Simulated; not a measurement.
Here is an unrelaxed guess for HfSn₃Se₈.

```xyz
12
Lattice="3.8352 0.0000 0.0000 -1.9176 3.3214 0.0000 0.0000 0.0000 25.8985" Properties=species:S:1:pos:R:3 pbc="T T T"
Hf    0.0000    0.0000    0.0000
Sn    0.0000    0.0000   19.4239
Sn    0.0000    0.0000    6.4746
Sn    0.0000    0.0000   12.9492
Se    1.9176    1.1071   24.3258
Se    1.9176    1.1071    4.9019
Se    1.9176    1.1071   11.3766
Se    1.9176    1.1071   17.8512
Se    0.0000    2.2143   20.9966
Se    0.0000    2.2143    1.5727
Se    0.0000    2.2143    8.0473
Se    0.0000    2.2143   14.5219
```

Method: DFT PBE, scalar-relativistic, plane waves, PAW. Settings: cutoff 420 eV, Γ-centred mesh 6×6×1 on the computed 12-atom cell, Gaussian smearing of 0.10 eV; no spin polarisation.

Energies over the elements count from the elements' standard structures at the same level, with no fitted energy shifts. The references include grey tin.

Question: What does a single point on this coarse mesh give?

Answer: The pressure is 1.2 GPa (the mean over three directions, positive in compression), the largest force is 0.28 eV/Å, and the energy is −0.58 eV/atom against the elements. The shortest distance is 2.72 Å.

Question: How much does it gain on relaxing, and where does it end?

Answer: Relaxing gains under 0.03 eV/atom in 10 ionic steps and ends at −0.590 eV/atom on the finer mesh. The symmetry stays P-3m1 (No. 164). The volume per atom grows by 8.7 %, from 27.5 to 29.9 Å³. The shortest distance goes from 2.72 Å (Hf–Se and Sn–Se) to 2.70 Å (Hf–Se). Conventional cell: a = 3.846 Å, c = 27.998 Å. Hf is surrounded by 6 Se at 2.70 Å; around Sn on a site of symmetry 3m lie 6 Se at 2.74 Å; Se on its first site has 3 Hf at 2.70 Å; 4 more sites not described.

The last run used a 12×12×2 mesh (in the run's order of axes) for its 12-atom cell and Gaussian smearing of 0.02 eV. No dispersion correction is applied, so the spacing and binding between layers, chains or molecules are poorly described. Spin–orbit coupling, which can matter for Hf, is left out. The reference form of Se is held partly by dispersion forces, which this level lacks. The relaxation can't lower the symmetry of the start. Symmetry constrained the relaxation, so the result can be a saddle point.

Wall time of the runs with 12 atoms in the input, where recorded: PBE single point, 7.8 s; PBE cell relaxation (2 runs), 1.8 to 8.3 min each. They ran on one thread of Intel Xeon 6975P-C (Granite Rapids). Launch command: `dft run input.yaml --threads 1 --pin off --max-ram 2560MiB --backend cpu --events-out ev --progress --plain --runs-dir out`. Each time covers all that its run computed. The hosts were shared, and the program was a development build.
